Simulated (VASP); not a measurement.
**MgF$_{2}$ in VASP 6.6.1, single-point calculation**

INCAR

```
PREC = Accurate
ENCUT = 520
LWAVE = .FALSE.
NELM = 63
IBRION = -1
LCHARG = .FALSE.
ISMEAR = 0
GGA = CA
NSW = 0
LASPH = .TRUE.
SIGMA = 0.01
EDIF = 1E-7
NBANDS = 15
ISIF = 2
LREAL = .FALSE.
```

KPOINTS

```
KPOINTS created by Atomic Simulation Environment
0
Gamma
10 10 10
0 0 0
```

POSCAR

```
Mg F
 1.0000000000000000
    -0.0000000000000000    2.4613375093238576    2.4613375093238576
     2.4613375093238576    0.0000000000000000    2.4613375093238576
     2.4613375093238576    2.4613375093238576    0.0000000000000000
 Mg  F
   1   2
Cartesian
 -0.0000000000000000  0.0000000000000000  0.0000000000000000
  1.2306687546619288  1.2306687546619288  1.2306687546619288
  3.6920062639857858  3.6920062639857858  3.6920062639857858
```

The recommended LDA PAW datasets give the neutral cell 16 valence electrons.

Command

```
mpirun -np 1 vasp_std
```

Problem. How does this run end, and what does it give?

Solution. It converged. Results: gap between bands v and c on the k mesh 6.14 eV; least direct gap on the k mesh 6.83 eV; pressure -7.7 GPa. Band v is the last that the valence electrons fill when counted band by band, and c is the next.

OSZICAR

```
N       E                     dE             d eps       ncg     rms          rms(c)
DAV:   1     0.550929060961E+02    0.55093E+02   -0.93119E+03  1578   0.101E+03
DAV:   2    -0.165965799919E+02   -0.71689E+02   -0.68553E+02  1830   0.223E+02
DAV:   3    -0.184794306825E+02   -0.18829E+01   -0.18806E+01  1606   0.333E+01
DAV:   4    -0.184854476239E+02   -0.60169E-02   -0.60168E-02  1844   0.219E+00
DAV:   5    -0.184854707674E+02   -0.23144E-04   -0.23144E-04  1568   0.127E-01    0.667E+00
DAV:   6    -0.172101815965E+02    0.12753E+01   -0.28166E+00  1683   0.160E+01    0.197E+00
DAV:   7    -0.171705282523E+02    0.39653E-01   -0.40450E-02  1557   0.163E+00    0.124E+00
DAV:   8    -0.171501124076E+02    0.20416E-01   -0.22724E-02  1648   0.171E+00    0.181E-01
DAV:   9    -0.171499220564E+02    0.19035E-03   -0.15259E-03  1802   0.373E-01    0.619E-02
DAV:  10    -0.171499296423E+02   -0.75860E-05   -0.11941E-04  1181   0.115E-01
   1 F= -.17149930E+02 E0= -.17149930E+02  d E =-.344015E-57
```

One setting is odd (misspelt tag), but here it hardly changes the result.

On sound settings LDA gives a gap of 6.14 eV on its mesh and a pressure of -7.7 GPa for the intended cell. This run's energy (σ→0) differs from it by 0 meV an atom.

Run time: the VASP run behind this (3 atoms in its input) took 17 s of wall time on one MPI rank of Intel Xeon Platinum 8488C. The host was shared, so the time is rough.
